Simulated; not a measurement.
CsBr in the CsCl structure, relaxed with r2SCAN, was run under altered settings. All numbers are computed, without spin polarisation but where a row says otherwise.

```yaml
crystal:
  lattice:
    - [4.31938, 0.00000, 0.00000]
    - [0.00000, 4.31938, 0.00000]
    - [0.00000, 0.00000, 4.31938]
  atoms:
    - { symbol: Cs, position: [0.00000, 0.00000, 0.00000] }
    - { symbol: Br, position: [0.50000, 0.50000, 0.50000] }
```

The base run's other keys:
```yaml
kpoints:
  mp_grid: { grid: [4, 4, 4] }
hamiltonian:
  xc: pbe
scf:
  occupations: { method: fixed }
  n_extra_bands: 4
```

It takes 6 iterations with 1575 plane waves at 420 eV and 10 k points, and leaves a mean stress of +0.68 GPa. The gap over this mesh is 4.438 eV. It ran on 4 threads of Arm Neoverse N1 (shared host).

Outcomes, with energy and stress as changes against the base:

| setting | outcome | ΔF (meV/atom) | Δ mean stress (GPa) | gap on the mesh (eV) | iterations | wall time |
| --- | --- | --- | --- | --- | --- | --- |
| scf.n_extra_bands: 24 | converged | 0.0 | 0.00 | 4.438 | 6 | 0.85 s |
| hamiltonian.dispersion: d4 | converged | -161 | -0.63 | 4.438 | 6 | 0.63 s |
| scf.convergence.dr2_threshold: 0.0001 | converged, warned | 0.0 | 0.0 | 4.438 | 6 | 0.74 s |
| basis.ecutwfc: 750 | converged | -0.5 | 0.00 | 4.437 | 6 | 1 s |
| basis.ecutwfc: 300 | converged, warned | +13.6 | 0.00 | 4.443 | 6 | 0.54 s |
| basis.ecutwfc: 600 | converged | -0.4 | 0.00 | 4.437 | 6 | 0.85 s |
| basis.ecutwfc: 500 | converged | -0.4 | 0.00 | 4.437 | 6 | 0.71 s |
| scf.occupations: fermi_dirac 0.2 | converged | 0.0 | 0.00 | 4.438 | 6 | 0.64 s |
| basis.xc_grid: 1 | converged | 0.0 | 0.00 | 4.438 | 6 | 0.6 s |
| kpoints.mp_grid.grid: [8, 8, 1] | converged, warned | +549 | +4.70 | 4.331 | 6 | 0.72 s |
| scf.occupations: cold 0.2 | converged | 0.0 | 0.00 | 4.438 | 6 | 0.64 s |
| scf.occupations: methfessel_paxton 0.2 | converged | 0.0 | 0.00 | 4.438 | 6 | 0.63 s |
| scf.occupations: gaussian 0.5 | converged | 0.0 | 0.00 | 4.438 | 6 | 0.62 s |
| scf.convergence.dr2_threshold: 1.0 | converged, warned | 0.0 | 0.0 | 4.438 | 6 | 0.69 s |
| kpoints.mp_grid.grid: [1, 1, 1] | converged | +2039 | +16.26 | 3.936 | 6 | 0.43 s |

A dash marks a value that wasn't obtained or can't be compared. Stress is positive in compression. Its mean hides that meshes of lower symmetry stress the axes unequally. The base took 0.62 s.

- hamiltonian.dispersion: d4. The free energy moves by -161 meV an atom, the mean stress by -0.63 GPa and the gap on the mesh by 0.000 eV (to 4.438). D4, pair terms with charge-dependent coefficients and a three-body term, adds to energy, forces and stress after the SCF and leaves the bands alone.
- scf.convergence.dr2_threshold: 0.0001. It converges in 6 iterations, as the base does. Even so loose a threshold leaves the results unchanged here, which can't be counted on. Warned: force scf threshold loose, stress scf threshold loose.
- basis.ecutwfc: 300. 949 plane waves in place of 1575. The free energy moves by +13.6 meV an atom, the mean stress by 0.00 GPa and the gap on the mesh by +0.006 eV (to 4.443). The basis is too small: these are errors of the cutoff. Warned: cutoff below recommended.
- kpoints.mp_grid.grid: [8, 8, 1]. The free energy moves by +549 meV an atom, the mean stress by +4.70 GPa (single components by up to 14.0) and the gap on the mesh by -0.107 eV (to 4.331). The mesh breaks the crystal's symmetry, so the stress, and any force that symmetry no longer fixes, lose it too. The mesh is too coarse. Warned: symmetry narrowed by mesh.
- scf.convergence.dr2_threshold: 1.0. It converges in 6 iterations, as the base does. Even so loose a threshold leaves the results unchanged here, which can't be counted on. Warned: force scf threshold loose, stress scf threshold loose.
- kpoints.mp_grid.grid: [1, 1, 1]. The free energy moves by +2039 meV an atom, the mean stress by +16.26 GPa and the gap on the mesh by -0.502 eV (to 3.936). The mesh is too coarse.

Within 1 meV an atom, 0.1 GPa and 0.005 eV of the base stay: scf.n_extra_bands: 24; scf.convergence.dr2_threshold: 0.0001; basis.ecutwfc: 750; basis.ecutwfc: 600; basis.ecutwfc: 500; scf.occupations: fermi_dirac 0.2; basis.xc_grid: 1; scf.occupations: cold 0.2; scf.occupations: methfessel_paxton 0.2; scf.occupations: gaussian 0.5; scf.convergence.dr2_threshold: 1.0.

Spin-orbit coupling is left out.
